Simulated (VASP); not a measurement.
# SnS2 in VASP 6.6.1, single-point calculation

INCAR

```
PREC = Accurate
ISIF = 2
SIGMA = 0.02
NBANDS = 20
LCHARG = .FALSE.
LASPH = .TRUE.
AMIX = 0.2
NELM = 120
GGA = PE
LREAL = .FALSE.
NSW = 0
IVDW = 12
LMAXMIX = 6
ISMEAR = -1
IBRION = -1
LWAVE = .FALSE.
ENCUT = 520
EDIFF = 1E-7
```

KPOINTS

```
KPOINTS created by Atomic Simulation Environment
0
Gamma
12 12 4
0 0 0
```

POSCAR

```
Sn S
 1.0000000000000000
     3.6607548093737390   -0.0000000000288034    0.0000000000000000
    -1.8303774046619250    3.1703066619581199    0.0000000000000000
     0.0000000000000000    0.0000000000000000    5.9617808852030487
 Sn  S
   1   2
Cartesian
  0.0000000000000000 -0.0000000000000000 -0.0000000000000000
  0.0000000000166299  2.1135377746291453  1.4641569522112923
  1.8303774046951846  1.0567688873001710  4.4976239329917567
```

The recommended PBE PAW datasets give the neutral cell 26 valence electrons.

Command

```
mpirun -np 1 vasp_std
```

Predict the outcome of this run.

It converged. Results: gap between bands v and c on the k mesh 1.50 eV; least direct gap on the k mesh 1.92 eV; pressure 0.6 GPa; largest force 0.23 eV/Å. Band v is the last that the valence electrons fill when counted band by band, and c is the next.

OSZICAR

```
N       E                     dE             d eps       ncg     rms          rms(c)
DAV:   1     0.213908213497E+03    0.21391E+03   -0.12489E+04  2836   0.154E+03
DAV:   2     0.106442584972E+02   -0.20326E+03   -0.19519E+03  3036   0.401E+02
DAV:   3    -0.127836043783E+02   -0.23428E+02   -0.22986E+02  3308   0.117E+02
DAV:   4    -0.136558267116E+02   -0.87222E+00   -0.87069E+00  3464   0.238E+01
DAV:   5    -0.136803834900E+02   -0.24557E-01   -0.24555E-01  3980   0.400E+00    0.870E+00
DAV:   6    -0.133617381969E+02    0.31865E+00   -0.24497E-01  4268   0.535E+00    0.742E+00
DAV:   7    -0.131885157453E+02    0.17322E+00   -0.11800E+00  4072   0.104E+01    0.342E+00
DAV:   8    -0.131691475055E+02    0.19368E-01   -0.19868E-01  3560   0.491E+00    0.769E-01
DAV:   9    -0.131706596663E+02   -0.15122E-02   -0.15724E-02  3756   0.110E+00    0.445E-01
DAV:  10    -0.131697758555E+02    0.88381E-03   -0.20068E-03  3184   0.290E-01    0.224E-01
DAV:  11    -0.131697411505E+02    0.34705E-04   -0.85839E-04  3524   0.176E-01    0.146E-01
DAV:  12    -0.131697402724E+02    0.87815E-06   -0.99834E-05  3148   0.749E-02    0.915E-02
DAV:  13    -0.131697846203E+02   -0.44348E-04   -0.63502E-05  3076   0.479E-02    0.186E-02
DAV:  14    -0.131697845730E+02    0.47314E-07   -0.22104E-05  4124   0.472E-02    0.257E-02
DAV:  15    -0.131697852096E+02   -0.63668E-06   -0.17575E-06  3148   0.112E-02    0.136E-02
DAV:  16    -0.131697848832E+02    0.32645E-06   -0.10663E-06  3972   0.851E-03    0.782E-03
DAV:  17    -0.131697848004E+02    0.82742E-07   -0.40293E-07  3156   0.553E-03
   1 F= -.14130457E+02 E0= -.14130457E+02  d E =-.149868E-11
```

On sound settings PBE gives a gap of 1.50 eV on its mesh and a pressure of 3.0 GPa for the intended cell.

The VASP run behind this (3 atoms in its input) took 1.7 min (wall time) on one MPI rank of Intel Xeon Platinum 8488C. The host was shared with other jobs.
